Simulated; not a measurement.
Two states of SrFe2As2

```yaml
crystal:
  lattice:
    - [-5.45779, 0.00961, -0.01859]
    - [0.01573, 2.70046, 6.03234]
    - [-0.00951, 5.41245, -0.00517]
  atoms:
    - { symbol: Sr, position: [0.04246, 0.97547, 0.05059] }
    - { symbol: Sr, position: [0.47409, 0.03393, 0.49098] }
    - { symbol: Fe, position: [0.25894, 0.52404, 0.42567] }
    - { symbol: Fe, position: [0.77141, 0.49677, 0.95088] }
    - { symbol: As, position: [0.23931, 0.50712, 0.96142] }
    - { symbol: Fe, position: [0.75629, 0.49052, 0.47374] }
    - { symbol: Fe, position: [0.99345, 0.68690, 0.65091] }
    - { symbol: As, position: [0.54794, 0.72467, 0.14376] }
    - { symbol: As, position: [0.92791, 0.32243, 0.30167] }
    - { symbol: As, position: [0.53868, 0.29966, 0.81473] }
```

The numbers come from plane-wave PAW DFT: PBE, 420 eV, 4×3×4 (shifted by 0.5, 0.5, 0 steps) k points, fermi-dirac occupations (width 0.1 eV). Nothing was relaxed.

State A: Fe3 up, Fe4 down, Fe6 down, Fe7 down (collinear spin). State B: Fe3 up, Fe4 up, Fe7 up (collinear spin).

Problem. Which state is lower, and how do they differ?

Solution. State B is lower by 8.9 meV an atom at zero smearing; in free energy at this smearing B lies -7.6 meV an atom from A. So small a gap isn't resolved on this mesh where a state is a metal.

```json
{"state": "A", "free energy (meV/atom)": "7.6", "largest moment in a small sphere (μB)": "1.63", "net moment (μB/cell)": "1.85", "gap on mesh (eV)": "metal", "pressure (GPa)": "21.1", "largest force (eV/Å)": "9.74"}
{"state": "B", "free energy (meV/atom)": "0.0", "largest moment in a small sphere (μB)": "1.72", "net moment (μB/cell)": "4.13", "gap on mesh (eV)": "metal", "pressure (GPa)": "21.2", "largest force (eV/Å)": "9.62"}
```

Origin: a cell with a point defect, so it need not be a known compound. Caveats: the k mesh is coarse if the cell is a metal; atoms or cell far from equilibrium.

Cost: of two timed runs behind this (inputs of 10 atoms), the shorter needed 3.3 min of wall time and the longer 3.4 min, on 2 threads (processor not recorded). The program was a development build.
